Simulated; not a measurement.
## Strain and the gap of MgTe (wurtzite)

MgTe in the wurtzite structure, relaxed with r2SCAN in a PAW code. The symmetry is P6_3mc (No. 186, hexagonal); conventional cell a = 4.578 Å, c = 7.455 Å, 33.82 Å³ an atom. Mg is surrounded by 4 Te at 2.80 Å; Te is surrounded by 4 Mg at 2.80 Å.

The axes x, y and z are those of this cell:
```xyz
4
Lattice="4.5776 0.0000 0.0000 -2.2888 3.9643 0.0000 0.0000 0.0000 7.4551" Properties=species:S:1:pos:R:3 pbc="T T T"
Mg    0.0000    2.6429   -0.0045
Mg    2.2888    1.3214    3.7230
Te    0.0000    2.6429    2.8002
Te    2.2888    1.3214    6.5277
```

Unstrained: PBE gives an indirect gap of 2.461 eV, from Γ–K (0.02 of the way from Γ) to Γ; the least direct gap is 2.462 eV at Γ. Least and direct gap differ so little that the kind isn't settled. r2SCAN gives an indirect gap of 3.160 eV, from Γ–K (0.02 of the way from Γ) to Γ; the least direct gap is 3.160 eV at Γ. Least and direct gap differ so little that the kind isn't settled. HSE06 gives an indirect gap of 3.317 eV, from Γ–K (0.02 of the way from Γ) to Γ; the least direct gap is 3.317 eV at Γ. Least and direct gap differ so little that the kind isn't settled. Meshes: PBE 6×6×4, r2SCAN 6×6×4, HSE06 6×6×2. Strains are changes of length per length, and xy shears are angles. After each strain the atoms were relaxed again with r2SCAN within the symmetry that the strain leaves, so tilts or polar shifts that break it weren't tested; points keep the names that they have in the unstrained zone. Calculated for a static, non-magnetic cell.

Changes of the least gap in eV (an overlap counts as a negative gap):
```
                                                      strain  volume change (%)  space group     PBE  r2SCAN   HSE06  energy rise, r2SCAN (meV/atom)
                 xy shear, engineering strain (angle) +2.0 %                0.0         P2_1  -0.038  -0.040  -0.043                             0.5
                                     uniaxial -4.0 % along z               -4.0       P6_3mc  +0.022  +0.031  +0.029                            10.5
epitaxial -3.0 % in the xy plane, free normal strain +2.43 %               -3.6       P6_3mc  -0.039  -0.050  -0.044                            13.0
                            isotropic -4.0 % on every length              -11.5       P6_3mc  +0.583  +0.440  +0.581                            64.2
```

Xy shear, engineering strain (angle) +2.0 %. HSE06: the gap goes from 3.317 to 3.274 eV (-0.043 eV); least and direct gap lie within 0.04 eV, so its kind isn't settled. Stress change with r2SCAN, compression positive: xx -0.01, yy +0.01, zz -0.01, xy -0.26 GPa.

Uniaxial -4.0 % along z, other directions held. HSE06: the gap goes from 3.317 to 3.346 eV (+0.029 eV); least and direct gap lie within 0.04 eV, so its kind isn't settled. Stress change with r2SCAN, compression positive: xx +1.16, yy +1.16, zz +2.52 GPa.

Epitaxial -3.0 % in the xy plane, free normal strain +2.43 %. HSE06: the gap goes from 3.317 to 3.273 eV (-0.044 eV); least and direct gap lie within 0.04 eV, so its kind isn't settled. Stress change with r2SCAN, compression positive: xx +2.13, yy +2.13, zz 0.00 GPa.

Isotropic -4.0 % on every length. HSE06: the gap goes from 3.317 to 3.898 eV (+0.581 eV); the edges go from Γ–K (0.02) → Γ to Γ–K (0.02) → M. Stress change with r2SCAN, compression positive: xx +5.87, yy +5.87, zz +5.87 GPa.

Spin-orbit coupling is left out, which matters wherever the heavy atoms make up the band edges.

Where an edge lies off the special points, it is a point of the mesh or the k point where a search put PBE's edge or least direct gap, reused for the other functionals, whose own edges may lie a little apart.

The meshes of the hybrids are coarse, so their gaps aren't converged to the digits shown.

Wall times with 4 atoms in the input: PBE single point (5 runs), 2.2 to 5.8 s each; r2SCAN single point (5 runs), 4.2 to 11 s each; HSE06 single point (5 runs), 55 s to 3 min each. They ran on 2 threads (processor not recorded). Launch command: `dft run input.yaml --threads 2 --pin off --max-ram 2211MiB --backend cpu --events-out ev --progress --plain --runs-dir out`. This isn't a like-for-like benchmark. The program was a development build.
